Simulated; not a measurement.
ZnCdSe2, ordered on the zincblende lattice (P-4m2) with 4 atoms a cell, relaxed with r2SCAN: 4 runs in a plane-wave code, each a calculation of independent-particle optics. Space group P-4m2 (No. 115), tetragonal; a = 4.151 Å, c = 5.955 Å in the conventional setting, 25.65 Å³ an atom. Around Zn lie 4 Se at 2.47 Å; around Se lie 2 Zn at 2.47 Å and 2 Cd at 2.64 Å; around Cd lie 4 Se at 2.64 Å. No spin polarisation and no zero-point or thermal motion; the cell was built from a prototype and may be hypothetical.

```yaml
crystal:
  lattice:
    - [4.15060, 0.00000, 0.00000]
    - [0.00000, 4.15060, 0.00000]
    - [0.00000, 0.00000, 5.95477]
  atoms:
    - { symbol: Zn, position: [0.00000, 0.00000, 0.00000] }
    - { symbol: Se, position: [0.00000, 0.50000, 0.22620] }
    - { symbol: Cd, position: [0.50000, 0.50000, 0.50000] }
    - { symbol: Se, position: [0.50000, 0.00000, 0.77380] }
```

On meshes this coarse, single peaks can be features of the mesh. No local fields, no excitons; the zone sum runs over the cells of the mesh, and ε∞ includes the bands left out of the spectrum. Up to four peaks are listed, those above 15 % of the tallest and inside the complete range; the four can differ from row to row. Rows marked drawn have settings drawn at random (some not listed).

| functional | k mesh | broadening (eV) | scissors (eV) | range (eV) | settings | direct gap on the mesh before scissors (eV) | ε∞ xx | ε∞ yy | ε∞ zz | complete up to (eV) | tallest peaks of mean ε₂ (eV) |
| --- | --- | --- | --- | --- | --- | --- | --- | --- | --- | --- | --- |
| PBE | 6×6×4 | 0.1 | 0.00 | 0–12 | chosen | 0.79 | 8.00 | 8.00 | 7.98 | 12.0 | 3.50 5.30 6.80 7.15 |
| r2SCAN | 6×6×4 | 0.1 | 0.00 | 0–12 | chosen | 1.30 | 6.66 | 6.66 | 6.71 | 12.0 | 4.00 5.70 7.20 7.60 |
| PBE | 6×6×4 | 0.1 | 1.02 (to HSE06) | 0–12 | chosen | 0.79 | 6.57 | 6.57 | 6.61 | 12.0 | 4.50 6.30 7.80 8.15 |
| PBEsol | 4×4×4 | 0.4 | 0.00 | 0–10 | drawn | 0.66 | 8.57 | 8.57 | 8.45 | 10.0 | 3.50 5.20 6.70 |

Spin-orbit coupling is left out.

Run times: 4 timed runs behind this (inputs of 4 atoms) needed 74 s to 3 min of wall time each, on 4 threads of Arm Neoverse N1. Launch command: `dft run input.yaml --threads 4 --pin off --max-ram 3686MiB --backend cpu --events-out ev --progress --plain --runs-dir out`. The hosts were shared, and the program was a development build.
